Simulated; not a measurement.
I need a scan of ordered alloys across composition of SnTe-SnSe mixtures. Use the DFT code, driven from Python. Level of theory (first run): r2SCAN, PAW, cutoff 600 eV, 4×4×4 k-points, Fermi-Dirac smearing of 0.01 eV.

Script `alloy.py`:
```python
# -*- coding: utf-8 -*-
from collections import Counter

import dft
import numpy as np
import pandas as pd

SETTINGS = {
    'functional': 'r2SCAN',
    'cutoff': 600,
    'k_spacing': 0.3,
    'smearing': 'fermi_dirac',
    'sigma': 0.01,
}


def rocksalt(A, B, a):
    return (
        dft.Lattice.fcc(a)
        .space_group(225)
        .atom(A, [0, 0, 0])
        .atom(B, [0.5, 0.5, 0.5])
        .primitive()
    )

A_FIRST, A_LAST = 6.3, 6.02


def run_phase(name, crystal):
    calc = (
        crystal.calculation()
        .functional(SETTINGS['functional'])
        .basis(SETTINGS['cutoff'])
        .kpoints(spacing=SETTINGS['k_spacing'])
        .occupations(SETTINGS['smearing'], width=SETTINGS['sigma'])
        .band_table()
    )
    calc = calc.relax(force_tolerance=0.03, fix_cell=['shape'])
    return calc.run()


def volume_per_atom(outcome):
    return abs(np.linalg.det(outcome.lattice.cell_ang)) / len(outcome.lattice.sites)


def counts(outcome):
    return Counter(site.symbol for site in outcome.lattice.sites)


def gap_ev(outcome):
    # nan where the run reports no band edges: a metal, overlapping bands, or a gap that is small against the smearing
    edges = outcome.report.get('band_edges_ev')
    return edges[1] - edges[0] if edges else float('nan')


def main():
    phases = {}
    for k in range(4 + 1):
        a = A_FIRST + (A_LAST - A_FIRST) * k / 4
        cell = rocksalt('Sn', 'Te', a).conventional().resolved()
        sites = [site.position for site in cell.sites if site.symbol == 'Te']
        for position in sites[:k]:
            cell = cell.substitution('Se', at=position, replaces='Te')
        phases[f'Te{4 - k}Se{k}'] = cell.resolved()

    done = {}
    for name, crystal in phases.items():
        done[name] = run_phase(name, crystal)
        print(f'{name}: {done[name].report["energy_sigma0_ev"]:.4f} eV, {len(done[name].lattice.sites)} atoms')

    # x is the share of the second element on the mixed sites; both end members stand on this same lattice
    x = {name: counts(o)['Se'] / (counts(o)['Te'] + counts(o)['Se']) for name, o in done.items()}
    first, last = min(x, key=x.get), max(x, key=x.get)
    energy = {name: o.report['energy_sigma0_ev'] / len(o.lattice.sites) for name, o in done.items()}
    volume = {name: volume_per_atom(o) for name, o in done.items()}
    rows = []
    for name in sorted(done, key=x.get):
        line = lambda table: (1 - x[name]) * table[first] + x[name] * table[last]
        rows.append((name, x[name], 1000 * (energy[name] - line(energy)), volume[name], 100 * (volume[name] / line(volume) - 1), gap_ev(done[name])))
    print(pd.DataFrame(rows, columns=['cell', 'x(Se)', 'E_mix (meV/atom)', 'V (A^3/atom)', 'excess V (%)', 'gap (eV)']).round(4).to_string(index=False))
    # a fit of these few cells to Omega x(1 - x); small periodic cells, not a random solution
    shape = np.array([row[1] * (1 - row[1]) for row in rows])
    print('Omega =', round(float(shape @ [row[2] for row in rows] / (shape @ shape)), 1), 'meV/atom')
    xs, gaps = np.array([row[1] for row in rows]), np.array([row[5] for row in rows])
    bow = xs * (1 - xs)
    if np.isfinite(gaps).all():
        print('bowing parameter of these cells', round(float(bow @ ((1 - xs) * gaps[0] + xs * gaps[-1] - gaps) / (bow @ bow)), 2), 'eV')


if __name__ == '__main__':
    main()
```

```console
$ python alloy.py
Te4Se0: -52135.9255 eV, 8 atoms
Te3Se1: -50619.3338 eV, 8 atoms
Te2Se2: -49102.8484 eV, 8 atoms
Te1Se3: -47586.4906 eV, 8 atoms
Te0Se4: -46070.2870 eV, 8 atoms
  cell  x(Se)  E_mix (meV/atom)  V (A^3/atom)  excess V (%)  gap (eV)
Te4Se0   0.00            0.0000       32.3111        0.0000       NaN
Te3Se1   0.25           22.7551       31.0877        0.2371       NaN
Te2Se2   0.50           32.2269       29.8051        0.2956       NaN
Te1Se3   0.75           25.7519       28.4813        0.2144       NaN
Te0Se4   1.00            0.0000       27.1235        0.0000    0.4758
Omega = 129.1 meV/atom
```

Notes:
- Total energies depend on the potentials; only differences at equal settings carry meaning.
- Spin-orbit coupling, left out here, can change this gap by several tenths of an eV, and inverted bands can meet off the mesh.
- Atoms and volume are relaxed with the cell's shape held, which in cells of lower than cubic symmetry can hide stresses and shift volumes.
- The meshes are coarse for the metals among these phases, whose energies can be off by up to 40 meV an atom.
- Gaps and levels are Kohn-Sham values on a finite set of k-points, without spin-orbit coupling.
- These are small ordered cells, with both end members on the same lattice, which need not be their own; they aren't random solutions. Differences under about 40 meV an atom lie within the error of mesh and functional.
- The cells are prototypes set up for this calculation and needn't exist.
- Hardware and time: 13 min on 1 thread of Arm Neoverse V1, on a shared host, peak memory 1.5 GiB.
